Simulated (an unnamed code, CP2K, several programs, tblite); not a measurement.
Energy against volume for RbH, CsCl type, at fixed shape and fractional coordinates, computed by several methods (PBE and r2SCAN, where shown, with plane waves in the unnamed code); the cell shown is that of r2SCAN. The symmetry is Pm-3m (No. 221, cubic); a = 3.568 Å in the conventional setting, 22.72 Å³ an atom. Rb has 8 H at 3.09 Å; H has 8 Rb at 3.09 Å. Computed, not measured; no magnetism was allowed, and whether the structure is a known phase isn't checked. Energies count from each curve's lowest point; fits are third-order Birch-Murnaghan.

```cif
data_structure
_symmetry_space_group_name_H-M 'Pm-3m'
_symmetry_Int_Tables_number 221
_cell_length_a 3.5684
_cell_length_b 3.5684
_cell_length_c 3.5684
_cell_angle_alpha 90.000
_cell_angle_beta 90.000
_cell_angle_gamma 90.000
_cell_volume 45.44
loop_
_atom_site_label
_atom_site_type_symbol
_atom_site_symmetry_multiplicity
_atom_site_Wyckoff_symbol
_atom_site_fract_x
_atom_site_fract_y
_atom_site_fract_z
_atom_site_occupancy
Rb1 Rb 1 a 0.00000 0.00000 0.00000 1
H1 H 1 b 0.50000 0.50000 0.50000 1
```

r2SCAN, on the shape of its own relaxed cell:

| V (Å³/atom) | E (meV/atom) |
| --- | --- |
| 21.356 | 4.52 |
| 22.038 | 1.11 |
| 22.719 | 0.00 |
| 23.401 | 0.85 |
| 24.083 | 3.39 |

V₀ = 22.75 Å³ an atom and B₀ = 15 GPa.

light PBE (260 eV, its own mesh), on the shape of the cell shown:
```csv
V (Å³/atom),E (meV/atom)
20.902,18.03
21.811,7.06
22.719,1.99
23.628,0.00
24.537,0.54
25.446,3.34
```
The fit gives a pressure derivative B′ of 8.7, outside the usual 2 to 7: a trait of the method or a rough curve, so no modulus is quoted.

Q: PBE, on the shape of its own relaxed cell, gives
```tsv
V (Å³/atom)	E (meV/atom)
22.274	4.14
22.985	1.03
23.696	0.00
24.407	0.77
25.118	3.08
```
What equilibrium volume and bulk modulus follow?

A: V₀ = 23.73 Å³ an atom and B₀ = 13 GPa.

GFN2-xTB (tblite), on the shape of the cell shown, as a cluster of 54 atoms at the zone centre:

| V (Å³/atom) | E (meV/atom) |
| --- | --- |
| 19.993 | 960.86 |
| 21.356 | 674.55 |
| 22.719 | 386.76 |
| 24.083 | 168.37 |
| 25.446 | 0.00 |

The lowest point is an end point, so the minimum isn't bracketed.

PBE/SZV (CP2K), on the shape of the cell shown:

| V (Å³/atom) | E (meV/atom) |
| --- | --- |
| 19.993 | 179.94 |
| 21.356 | 106.84 |
| 22.719 | 55.87 |
| 24.083 | 21.45 |
| 25.446 | 0.00 |

This method gives a far smaller gap than DFT in a full basis, or none.
The lowest point is an end point, so the minimum isn't bracketed.

Spin-orbit coupling is left out.

Wall times, where recorded: PBE single point in the unnamed code (11 runs, 2 atoms), 0.26 to 0.5 s each on 2 threads; r2SCAN single point in the unnamed code (5 runs, 2 atoms), 1.1 to 1.2 s each on 2 threads. They ran on Arm Neoverse V1. The times give a sense of scale. The hosts were shared, so the times are rough. The unnamed code was a development build.
